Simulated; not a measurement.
Computed with DFT PBE, scalar-relativistic, plane waves, PAW. Settings of the last relaxation (8-atom cell): 420 eV, 10×10×4 k points, Gaussian smearing of 0.02 eV, no spin polarisation.

Formation energies are uncorrected and count from the elements' standard states at the same level.

**Question.** Propose a candidate for a tetragonal narrow-gap semiconductor that holds B and 2 more elements, with a gap near 0.4 eV, a formation energy near −0.13 eV/atom and about 21 Å³ per atom, in a cell of 8 atoms.

**Answer.** Ga3BAs4, space group P-4m2 (No. 115). Around Ga on a site of symmetry 2mm lie 4 As at 2.44–2.45 Å; Ga on a site of symmetry -4m2 is surrounded by 4 As at 2.44 Å; B is surrounded by 4 As at 2.24 Å; As on its first site is surrounded by 4 Ga at 2.44 Å; 1 more site not described.

```yaml
crystal:
  lattice:
    - [3.86999, 0.00000, 0.00000]
    - [0.00000, 3.86999, 0.00000]
    - [0.00000, 0.00000, 11.22045]
  atoms:
    - { symbol: Ga, position: [0.00000, 0.00000, 0.73441] }
    - { symbol: Ga, position: [0.50000, 0.50000, 0.00000] }
    - { symbol: Ga, position: [0.00000, 0.00000, 0.26559] }
    - { symbol: B, position: [0.50000, 0.50000, 0.50000] }
    - { symbol: As, position: [0.50000, 0.00000, 0.13302] }
    - { symbol: As, position: [0.00000, 0.50000, 0.39993] }
    - { symbol: As, position: [0.50000, 0.00000, 0.60007] }
    - { symbol: As, position: [0.00000, 0.50000, 0.86698] }
```

- Volume per atom: 21.01 Å³
- Density: 5.14 g/cm³
- Formation energy: −0.133 eV/atom
- Gap on the 10×10×4 mesh of the 8-atom cell: 0.36 eV

The cell was found from a structure generator's guess, not taken from experiment. The answer needn't be unique; the calculation gave this one.

Kohn–Sham gaps at this level usually fall short of measured ones. The reference form of As is held partly by dispersion forces, which this level lacks. Small gaps are read on the mesh alone, and bands can cross between its points. A structure relaxed within its symmetry needn't be a true minimum. Another cell of Ga3BAs4 relaxed alike, in I-42m, lies 64 meV/atom lower, so this cell isn't the stable form at this level.

Wall times with 8 atoms in the input, where recorded: PBE single point, 22 s; PBE cell relaxation (3 runs), 2.3 to 13 min each. They ran on one thread of Intel Xeon at 2.5 GHz (Skylake/Cascade Lake). Launch command: `dft run input.yaml --threads 1 --pin off --max-ram 2560MiB --backend cpu --events-out ev --progress --plain --runs-dir out`. This isn't a like-for-like benchmark. The hosts were shared with other jobs. The program was a development build.
